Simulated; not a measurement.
Computed with an electronic-structure code, DFT PBE, scalar-relativistic, plane waves, PAW. Settings: cutoff 420 eV, Γ-centred meshes spaced at most about 0.3 Å⁻¹, and about 0.25 Å⁻¹ or finer for metals (2π included), Gaussian smearing. No spin polarisation in the final relaxations.

Temperature and zero-point effects are left out. All come from trial cells, and lower structures may exist.

Question: Order these relaxed structures of Ga2AsN by energy, lowest first, with the energy over the lowest of them.
A.

```
Ga As N
1.0
     3.63997    0.00000    0.00000
     0.00000    3.63997    0.00000
     0.00000    0.00000    5.15860
Ga As N
2 1 1
Direct
  0.50000 0.00000 0.69800
  0.00000 0.50000 0.30200
  0.00000 0.00000 0.00000
  0.50000 0.50000 0.50000
```

B.

```
Ga As N
1.0
     1.65017    0.95273    6.16944
    -1.65017    0.95273    6.16944
     0.00000   -1.90545    6.16944
Ga As N
2 1 1
Direct
  0.76868 0.76868 0.76868
  0.23132 0.23132 0.23132
  0.00000 0.00000 0.00000
  0.50000 0.50000 0.50000
```

C.

```
Ga As N
1.0
     3.62468    0.00000    0.00000
    -1.81234    3.13906    0.00000
     0.00000    0.00000    6.09638
Ga As N
2 1 1
Cartesian
  0.0000 2.0927 0.3062
  1.8123 1.0464 2.7940
  1.8123 1.0464 5.2918
  0.0000 2.0927 2.2767
```

D.

```
Ga As N
1.0
     3.51312    0.00000    0.00000
     0.00000    3.51312    0.00000
     0.00000    0.00000    4.92083
Ga As N
2 1 1
Direct
  0.00000 0.00000 0.50000
  0.50000 0.50000 0.00000
  0.00000 0.00000 0.00000
  0.50000 0.50000 0.50000
```

Answer: A (0 meV/atom), C (35 meV/atom), B (329 meV/atom), D (615 meV/atom). Forms: A As and N ordered on zinc blende sites, P-4m2; C As and N ordered on wurtzite sites, P3m1; B As and N ordered on rock salt sites, R-3m; D As and N ordered on rock salt sites, P4/mmm. Counting As or N atoms around Ga (for each partner element, those within 1.25 times its shortest distance or 1.15 times the sum of covalent radii, where it is the nearest in units of that sum or under 1.3; a plus sign parts groups by distance over the sum of covalent radii; a slash parts the counts of unlike sites): A has Ga 4; C has Ga 4; B has Ga 6; D has Ga 2+4/4+2.

Cells relaxed within their symmetry can be saddle points. Some candidate types were left out of the draw beforehand, so a known form may be missing.

Run times: 4 of the runs behind this (PBE cell relaxation; inputs of 4 atoms) took 45 s to 2.6 min of wall time each, on one thread of Intel Xeon 6975P-C (Granite Rapids). Launch command: `dft run input.yaml --threads 1 --pin off --max-ram 2560MiB --backend cpu --events-out ev --progress --plain --runs-dir out`. The hosts were shared, so the times are rough. The program was a development build.
